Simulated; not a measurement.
The calculation used DFT PBE, scalar-relativistic, plane waves, PAW. Settings: cutoff 420 eV, Γ-centred meshes spaced at most about 0.3 Å⁻¹, and about 0.25 Å⁻¹ or finer for metals (2π included), Gaussian smearing. No spin polarisation.

Each guess is relaxed in cell and atoms at zero pressure, on a coarse mesh first where it starts far from rest and then on a converged one. The steps can't lower the symmetry of the start, but it can rise. Energies are static (0 K, no zero-point motion).

Two unrelaxed guesses for Ga2GeO3:

A.

Space group P4/mmm (No. 123). a = 3.491 Å, b = 3.491 Å, c = 8.228 Å, α = 90.00°, β = 90.00°, γ = 90.00°
```
atom  site  symmetry       x       y       z
  Ga    2g       4mm  0.0000  0.0000  0.3707
  Ge    1c     4/mmm  0.5000  0.5000  0.0000
   O    1a     4/mmm  0.0000  0.0000  0.0000
   O    2g       4mm  0.0000  0.0000  0.7927
```

B.

Space group P-4m2 (No. 115). a = 3.343 Å, b = 3.343 Å, c = 7.378 Å, α = 90.00°, β = 90.00°, γ = 90.00°
```tsv
atom	site	symmetry	x	y	z
Ga	2g	2mm.	0.0000	0.5000	0.7365
Ge	1a	-4m2	0.0000	0.0000	0.0000
O	1b	-4m2	0.5000	0.5000	0.0000
O	2g	2mm.	0.0000	0.5000	0.3835
```

Question: Where do they end, and which end is lower?

Answer: B ends lower, by 0.69 eV/atom. A: P4/mmm at 16.7 Å³/atom → P4/mmm at 18.0 Å³/atom; B: P-4m2 at 13.7 Å³/atom → P-4m2 at 12.1 Å³/atom. Counting O atoms around Ga and Ge (those within 1.25 times the shortest such distance or 1.15 times the sum of covalent radii; the shortest distance is added where it is long for a bond), the end of A has Ga 1, Ge 4 from 2.2 Å and the end of B has Ga 5, Ge 4. End of A. Conventional cell: a = 3.111 Å, c = 11.170 Å. Around Ga lies 1 O at 1.68 Å; Ge has 4 O at 2.20 Å; O on a site of symmetry 4/mmm is surrounded by 4 Ge at 2.20 Å; 1 more site not described. End of B. Conventional cell: a = 3.072 Å, c = 7.704 Å. Ga is surrounded by 1 O at 2.04 Å and 4 O at 2.21 Å; Ge is surrounded by 4 O at 2.17 Å; O on a site of symmetry -4m2 is surrounded by 4 Ge at 2.17 Å; 1 more site not described.

Ends held by symmetry can be saddle points. Neither end is the lowest form computed: that has space group P6/mmm (No. 191) and lies 78 meV/atom below the better end. Weakly bound directions are ill-defined at this level, which has no dispersion term (P4/mmm), and this can change margins and order among such cells. Some candidate types were left out of the draw beforehand, so a known form may be missing.
